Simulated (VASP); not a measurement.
# GaBi (F-43m) in VASP: settings compared, part 2 of 2

VASP 6.6.1. Earlier steps stand in the parts before.

## 3. Band structure, PBEsol, spin-orbit coupling, no magnetisation

File INCAR:

```
ALGO = Normal
EDIFF = 1E-6
ENCUT = 520
GGA = PS
GGA_COMPAT = False
ISIF = 2
ISMEAR = 0
LASPH = True
LCHARG = False
LORBIT = 11
LREAL = False
LSORBIT = True
LWAVE = False
MAGMOM = 0 0 0 0 0 0
NBANDS = 42
NELM = 80
PREC = Accurate
SIGMA = 0.03
```

File KPOINTS:

```
k-points
0
Gamma
  6 6 6
```

File POSCAR:

```
GaBi                                    
1.0
   -0.0000000000      3.1664978774      3.1664978774
    3.1664978774     -0.0000000000      3.1664978774
    3.1664978774      3.1664978774      0.0000000000
  Ga              Bi            
     1     1
Direct
     0.0000000000000000    1.0000000000000000    1.0000000000000000
     0.2500000000000000    0.2500000000000000    0.2500000000000000
```

KPOINTS_OPT is that of step 2.

Potentials or basis: VASP PAW PBE potentials, release 64 (Ga_d, Bi_d).

Started as:

```
$ cat potpaw_PBE.64/Ga_d/POTCAR potpaw_PBE.64/Bi_d/POTCAR > POTCAR
$ mpirun -np 1 vasp_ncl > vasp.out
```

OUTCAR:

```text
EDIFF = 1E-6
   ENCUT = 520
   GGA = PS
   ISIF = 2
   ISMEAR = 0
   LASPH = True
   LORBIT = 11
   LREAL = False
   LSORBIT = True
   NELM = 80
   PREC = Accurate

 ion  position               nearest neighbor table
   1  0.000  0.000  0.000-   2 2.74   2 2.74   2 2.74   2 2.74
   2  0.250  0.250  0.250-   1 2.74   1 2.74   1 2.74   1 2.74

  LATTYP: Found a face centered cubic cell.
 ALAT       =     6.3329957548

  Lattice vectors:

 A1 = (   0.0000000000,   3.1664978774,   3.1664978774)
 A2 = (   3.1664978774,   0.0000000000,   3.1664978774)
 A3 = (   3.1664978774,   3.1664978774,   0.0000000000)

Analysis of symmetry for initial positions (statically):
[... 1209 lines left out ...]
    -0.0535917    -0.0133979     0.0000000    -0.0133979     0.0000000
 l=   3
     0.0000000     0.0000000     0.0000000     0.0000000     0.0000000     0.0000000     0.0000000
     0.0000000     0.0000000     0.0000000     0.0000000     0.0000000     0.0000000     0.0000000
     0.0000000     0.0000000     0.0000000     0.0000000     0.0000000     0.0000000     0.0000000
     0.0000000     0.0000000     0.0000000     0.0000000     0.0000000     0.0000000     0.0000000
     0.0000000     0.0000000     0.0000000     0.0000000     0.0000000     0.0000000     0.0000000
     0.0000000     0.0000000     0.0000000     0.0000000     0.0000000     0.0000000     0.0000000
     0.0000000     0.0000000     0.0000000     0.0000000     0.0000000     0.0000000     0.0000000

 total charge

# of ion       s       p       d       tot
------------------------------------------
    1        0.971   0.672   9.951  11.594
    2        1.462   1.554   9.911  12.928
--------------------------------------------------
tot          2.432   2.227  19.863  24.522

 magnetization (x)

# of ion       s       p       d       tot
------------------------------------------
    1        0.000   0.000  -0.000   0.000
    2       -0.000   0.000  -0.000  -0.000
--------------------------------------------------
tot          0.000   0.000  -0.000   0.000

 magnetization (y)

# of ion       s       p       d       tot
------------------------------------------
    1        0.000   0.000   0.000   0.000
    2        0.000   0.000  -0.000  -0.000
--------------------------------------------------
tot          0.000   0.000   0.000   0.000

 magnetization (z)

# of ion       s       p       d       tot
------------------------------------------
    1        0.000   0.000  -0.000   0.000
    2        0.000  -0.000  -0.000  -0.000
--------------------------------------------------
tot          0.000   0.000  -0.000   0.000
```

OSZICAR:

```text
N       E                     dE             d eps       ncg     rms          rms(c)
DAV:   1     0.282135489948E+03    0.28214E+03   -0.13838E+04  1988   0.191E+03
DAV:   2     0.312245808178E+02   -0.25091E+03   -0.24206E+03  1880   0.516E+02
DAV:   3    -0.645373875006E+01   -0.37678E+02   -0.37199E+02  2168   0.177E+02
DAV:   4    -0.830802546359E+01   -0.18543E+01   -0.18485E+01  2158   0.421E+01
DAV:   5    -0.839480771736E+01   -0.86782E-01   -0.86756E-01  2816   0.826E+00    0.188E+00
DAV:   6    -0.833788861653E+01    0.56919E-01   -0.77011E-02  2732   0.409E+00    0.106E+00
DAV:   7    -0.831665610729E+01    0.21233E-01   -0.39624E-02  2368   0.186E+00    0.552E-01
DAV:   8    -0.831655488239E+01    0.10122E-03   -0.53075E-03  2268   0.763E-01    0.203E-01
DAV:   9    -0.831680041152E+01   -0.24553E-03   -0.59749E-04  2506   0.235E-01    0.590E-02
DAV:  10    -0.831696753605E+01   -0.16712E-03   -0.22069E-04  2038   0.170E-01    0.110E-02
[... 66 further cycles ...]
DAV:   9    -0.645918750064E+04   -0.87691E-06     1578
       N       E                     dE             ncg
DAV:   1     0.140941155881E+05   -0.41403E+04      460
DAV:   2     0.128311257357E+05   -0.12630E+04      436
DAV:   3     0.126485260740E+05   -0.18260E+03      486
DAV:   4     0.126401299761E+05   -0.83961E+01      526
DAV:   5     0.126397169638E+05   -0.41301E+00      696
DAV:   6     0.126397110450E+05   -0.59188E-02      628
DAV:   7     0.126397108817E+05   -0.16325E-03      672
DAV:   8     0.126397108752E+05   -0.65146E-05      610
DAV:   9     0.126397108751E+05   -0.16460E-06      382
```

Run time: 14 min. Hardware: 1 thread of Intel Xeon Platinum 8259CL at 2.50GHz (Skylake/Cascade Lake), shared host; peak memory 0.42 GiB.

What came out:

```yaml
Free_energy: -8.3170 eV
Pressure: 0.7 GPa
Valence_electrons_inside_the_program's_atomic_spheres: Ga 11.59; Bi 12.93
```

Caveat: the PAW data sets were made with another functional, which shifts forces and pressure a little.

## 4. Band structure, TB-mBJ

POSCAR is that of step 3.

File INCAR.step1:

```
ALGO = Normal
EDIFF = 1E-5
ENCUT = 520
GGA = PE
ISIF = 2
ISMEAR = 0
LASPH = True
LCHARG = False
LREAL = False
LWAVE = True
NBANDS = 21
NELM = 80
PREC = Accurate
SIGMA = 0.03
```

File INCAR.step2:

```
ALGO = Normal
EDIFF = 1E-6
ENCUT = 520
ISIF = 2
ISMEAR = 0
ISTART = 1
LASPH = True
LCHARG = False
LREAL = False
LWAVE = False
METAGGA = MBJ
NBANDS = 21
NELM = 80
PREC = Accurate
SIGMA = 0.03
```

File KPOINTS:

```
k-points
0
Gamma
  10 10 10
```

KPOINTS_OPT is that of step 3.

Started as:

```
$ cat potpaw_PBE.64/Ga_d/POTCAR potpaw_PBE.64/Bi_d/POTCAR > POTCAR
$ cp INCAR.step1 INCAR
$ mpirun -np 1 vasp_std > vasp.out
$ cp INCAR.step2 INCAR
$ mpirun -np 1 vasp_std > vasp.out
```

It took 5.5 min on 1 thread of Intel Xeon Platinum 8259CL at 2.50GHz (Skylake/Cascade Lake), shared host; peak memory 0.27 GiB.

The run converged. Its results:

| Property | Result |
| --- | --- |
| Band gap along the path | none (metal or under the smearing width) |

Levels at the corners of the path, in eV from the Fermi level:
| point | band 10 | band 11 | band 12 | band 13 | band 14 | band 15 | band 16 | band 17 | band 18 | band 19 |
| --- | --- | --- | --- | --- | --- | --- | --- | --- | --- | --- |
| Γ | -15.52 | -12.20 | -1.17 | -0.01 | -0.01 | -0.01 | 2.97 | 2.97 | 2.98 | 5.71 |
| X | -15.53 | -10.58 | -6.40 | -2.39 | -2.39 | 1.33 | 1.48 | 8.47 | 8.47 | 9.91 |
| X | -15.53 | -10.58 | -6.40 | -2.39 | -2.39 | 1.33 | 1.48 | 8.47 | 8.47 | 9.91 |
| W | -15.53 | -10.56 | -6.28 | -3.04 | -2.79 | 3.71 | 3.93 | 4.64 | 5.04 | 9.72 |
| W | -15.53 | -10.56 | -6.28 | -3.04 | -2.79 | 3.71 | 3.93 | 4.64 | 5.04 | 9.72 |
| K | -15.53 | -10.61 | -6.26 | -3.26 | -2.03 | 1.64 | 3.92 | 6.36 | 6.73 | 7.55 |
| K | -15.53 | -10.61 | -6.26 | -3.26 | -2.03 | 1.64 | 3.92 | 6.36 | 6.73 | 7.55 |
| Γ | -15.52 | -12.20 | -1.17 | -0.01 | -0.01 | -0.01 | 2.97 | 2.97 | 2.98 | 5.71 |
| Γ | -15.52 | -12.20 | -1.17 | -0.01 | -0.01 | -0.01 | 2.97 | 2.97 | 2.98 | 5.71 |
| L | -15.53 | -11.05 | -6.08 | -1.09 | -1.09 | 0.15 | 4.00 | 4.00 | 6.63 | 9.34 |
| L | -15.53 | -11.05 | -6.08 | -1.09 | -1.09 | 0.15 | 4.00 | 4.00 | 6.63 | 9.35 |
| U | -15.53 | -10.61 | -6.26 | -3.26 | -2.03 | 1.64 | 3.92 | 6.36 | 6.73 | 7.55 |
| U | -15.53 | -10.61 | -6.26 | -3.26 | -2.03 | 1.64 | 3.92 | 6.36 | 6.73 | 7.55 |
| W | -15.53 | -10.56 | -6.28 | -3.04 | -2.79 | 3.71 | 3.93 | 4.64 | 5.04 | 9.72 |
| W | -15.53 | -10.56 | -6.28 | -3.04 | -2.79 | 3.71 | 3.93 | 4.64 | 5.04 | 9.72 |
| L | -15.53 | -11.05 | -6.08 | -1.09 | -1.09 | 0.15 | 4.00 | 4.00 | 6.63 | 9.36 |
| L | -15.53 | -11.05 | -6.08 | -1.09 | -1.09 | 0.15 | 4.00 | 4.00 | 6.63 | 9.39 |
| K | -15.53 | -10.61 | -6.26 | -3.26 | -2.03 | 1.64 | 3.92 | 6.36 | 6.73 | 7.55 |
| U | -15.53 | -10.61 | -6.26 | -3.26 | -2.03 | 1.64 | 3.92 | 6.36 | 6.73 | 7.55 |
| X | -15.53 | -10.58 | -6.40 | -2.39 | -2.39 | 1.33 | 1.48 | 8.47 | 8.47 | 9.91 |

Caveat: the PAW data sets were made with another functional, which shifts forces and pressure a little; spin-orbit coupling is left out, which moves the levels of the heavy elements.

## 5. Band structure, TB-mBJ, spin-orbit coupling, no magnetisation

POSCAR is that of step 4.

File INCAR.step1:

```
ALGO = Normal
EDIFF = 1E-5
ENCUT = 520
GGA = PE
GGA_COMPAT = False
ISIF = 2
ISMEAR = 0
LASPH = True
LCHARG = False
LORBIT = 11
LREAL = False
LSORBIT = True
LWAVE = True
MAGMOM = 0 0 0 0 0 0
NBANDS = 42
NELM = 80
PREC = Accurate
SIGMA = 0.03
```

File INCAR.step2:

```
ALGO = Normal
EDIFF = 1E-6
ENCUT = 520
GGA_COMPAT = False
ISIF = 2
ISMEAR = 0
ISTART = 1
LASPH = True
LCHARG = False
LORBIT = 11
LREAL = False
LSORBIT = True
LWAVE = False
MAGMOM = 0 0 0 0 0 0
METAGGA = MBJ
NBANDS = 42
NELM = 80
PREC = Accurate
SIGMA = 0.03
```

File KPOINTS:

```
k-points
0
Gamma
  6 6 6
```

KPOINTS_OPT is that of step 4.

Started as:

```
$ cat potpaw_PBE.64/Ga_d/POTCAR potpaw_PBE.64/Bi_d/POTCAR > POTCAR
$ cp INCAR.step1 INCAR
$ mpirun -np 1 vasp_ncl > vasp.out
$ cp INCAR.step2 INCAR
$ mpirun -np 1 vasp_ncl > vasp.out
```

It took 28 min on 1 thread of Intel Xeon Platinum 8259CL at 2.50GHz (Skylake/Cascade Lake), shared host; peak memory 0.48 GiB.

The run converged. Its results:

- Valence electrons inside the program's atomic spheres: Ga 11.37; Bi 12.93

Caveat: the PAW data sets were made with another functional, which shifts forces and pressure a little.

## 6. Band structure, LDA

File INCAR:

```
ALGO = Normal
EDIFF = 1E-6
ENCUT = 520
ISIF = 2
ISMEAR = 0
LASPH = True
LCHARG = False
LREAL = False
LWAVE = False
NBANDS = 21
NELM = 80
PREC = Accurate
SIGMA = 0.03
```

File KPOINTS:

```
k-points
0
Gamma
  10 10 10
```

POSCAR is that of step 5.

KPOINTS_OPT is that of step 5.

Potentials or basis: VASP PAW LDA potentials, release 64 (Ga_d, Bi_d).

Started as:

```
$ cat potpaw_LDA.64/Ga_d/POTCAR potpaw_LDA.64/Bi_d/POTCAR > POTCAR
$ mpirun -np 1 vasp_std > vasp.out
```

OUTCAR:

```text
EDIFF = 1E-6
   ENCUT = 520
   ISIF = 2
   ISMEAR = 0
   LASPH = True
   LREAL = False
   NELM = 80
   PREC = Accurate

 ion  position               nearest neighbor table
   1  0.000  0.000  0.000-   2 2.74   2 2.74   2 2.74   2 2.74
   2  0.250  0.250  0.250-   1 2.74   1 2.74   1 2.74   1 2.74

  LATTYP: Found a face centered cubic cell.
 ALAT       =     6.3329957548

  Lattice vectors:

 A1 = (   0.0000000000,   3.1664978774,   3.1664978774)
 A2 = (   3.1664978774,   0.0000000000,   3.1664978774)
 A3 = (   3.1664978774,   3.1664978774,   0.0000000000)

[... 187 lines left out ...]
      3     -18.2537      2.00000
      4     -18.2153      2.00000
      5     -18.2153      2.00000
      6     -10.8311      2.00000
[... 565 lines left out ...]
     20      14.0200      0.00000
     21      14.5870      0.00000

 [... further k-points ...]
[... 5 lines left out ...]
  --------------------------------------------------------------------------------------
  -------------------------------------------------------------------------------------
  Total       -0.5025922     -0.5025922     -0.5025922      0.0000000      0.0000000     -0.0000000
  in kB      -12.6811517    -12.6811517    -12.6811517      0.0000000      0.0000000     -0.0000000
  external PRESSURE =     -12.6811517 kB  Pullay stress =       0.0000000 kB

 VOLUME and BASIS-vectors are now :
 -----------------------------------------------------------------------------
  energy-cutoff  :      520.00
  volume of cell :       63.50
      direct lattice vectors                 reciprocal lattice vectors
     0.000000000  3.166497877  3.166497877    -0.157903153  0.157903153  0.157903153
     3.166497877  0.000000000  3.166497877     0.157903153 -0.157903153  0.157903153
     3.166497877  3.166497877  0.000000000     0.157903153  0.157903153 -0.157903153

 POSITION                                       TOTAL-FORCE (eV/Angst)
 -----------------------------------------------------------------------------------
      0.00000      0.00000      0.00000        -0.000000     -0.000000     -0.000000
      1.58325      1.58325      1.58325         0.000000      0.000000      0.000000
 -----------------------------------------------------------------------------------
    total drift:                                0.000000      0.000000      0.000000

  FREE ENERGIE OF THE ION-ELECTRON SYSTEM (eV)
  ---------------------------------------------------
  free  energy   TOTEN  =        -8.0564477499 eV

  energy  without entropy=       -8.0558852420  energy(sigma->0) =       -8.05616650
```

Wall time 3 min (1 thread of Intel Xeon Platinum 8259CL at 2.50GHz (Skylake/Cascade Lake), shared host); peak memory 0.25 GiB.

What came out:

- Free energy: -8.0564 eV
- Pressure: -1.3 GPa
- Band gap along the path: none (metal or under the smearing width)

Levels at the corners of the path, in eV from the Fermi level:
| point | band 12 | band 13 | band 14 | band 15 | band 16 | band 17 |
| --- | --- | --- | --- | --- | --- | --- |
| Γ | -1.74 | 0.17 | 0.17 | 0.17 | 2.83 | 2.83 |
| X | -6.59 | -2.32 | -2.32 | 0.96 | 1.09 | 8.22 |
| X | -6.59 | -2.32 | -2.32 | 0.96 | 1.09 | 8.22 |
| W | -6.46 | -3.05 | -2.80 | 3.49 | 3.66 | 4.39 |
| W | -6.46 | -3.05 | -2.80 | 3.49 | 3.66 | 4.39 |
| K | -6.45 | -3.29 | -1.95 | 1.29 | 3.65 | 6.04 |
| K | -6.45 | -3.29 | -1.95 | 1.29 | 3.65 | 6.04 |
| Γ | -1.74 | 0.17 | 0.17 | 0.17 | 2.83 | 2.83 |
| Γ | -1.74 | 0.17 | 0.17 | 0.17 | 2.83 | 2.83 |
| L | -6.25 | -0.96 | -0.96 | -0.27 | 3.84 | 3.84 |
| L | -6.25 | -0.96 | -0.96 | -0.27 | 3.84 | 3.84 |
| U | -6.45 | -3.29 | -1.95 | 1.29 | 3.65 | 6.04 |
| U | -6.45 | -3.29 | -1.95 | 1.29 | 3.65 | 6.04 |
| W | -6.46 | -3.05 | -2.80 | 3.49 | 3.66 | 4.39 |
| W | -6.46 | -3.05 | -2.80 | 3.49 | 3.66 | 4.39 |
| L | -6.25 | -0.96 | -0.96 | -0.27 | 3.84 | 3.84 |
| L | -6.25 | -0.96 | -0.96 | -0.27 | 3.84 | 3.84 |
| K | -6.45 | -3.29 | -1.95 | 1.29 | 3.65 | 6.04 |
| U | -6.45 | -3.29 | -1.95 | 1.29 | 3.65 | 6.04 |
| X | -6.59 | -2.32 | -2.32 | 0.96 | 1.09 | 8.22 |

Caveat: spin-orbit coupling is left out, which moves the levels of the heavy elements.

## 7. The runs side by side

| level | potentials or basis | spin | k mesh | pressure (GPa) |
| --- | --- | --- | --- | --- |
| PBEsol | VASP PAW PBE potentials, release 64 (Ga_d, Bi_d) | off | 10 × 10 × 10 | 0.0 |
| PBEsol | VASP PAW PBE potentials, release 64 (Ga_d, Bi_d) | SOC, no magnetisation | 6 × 6 × 6 | 0.7 |
| TB-mBJ | VASP PAW PBE potentials, release 64 (Ga_d, Bi_d) | off | 10 × 10 × 10 | - |
| TB-mBJ | VASP PAW PBE potentials, release 64 (Ga_d, Bi_d) | SOC, no magnetisation | 6 × 6 × 6 | - |
| LDA | VASP PAW LDA potentials, release 64 (Ga_d, Bi_d) | off | 10 × 10 × 10 | -1.3 |

Alike in all rows: task band structure; cell as given; cutoff (eV) 520; smearing gaussian 0.03 eV.

Caveats: the PAW data sets were made with another functional, which shifts forces and pressure a little (some runs); spin-orbit coupling is left out, which moves the levels of the heavy elements (some runs).

Total energies depend on the potentials used, so only differences within one code and one set of settings carry meaning.
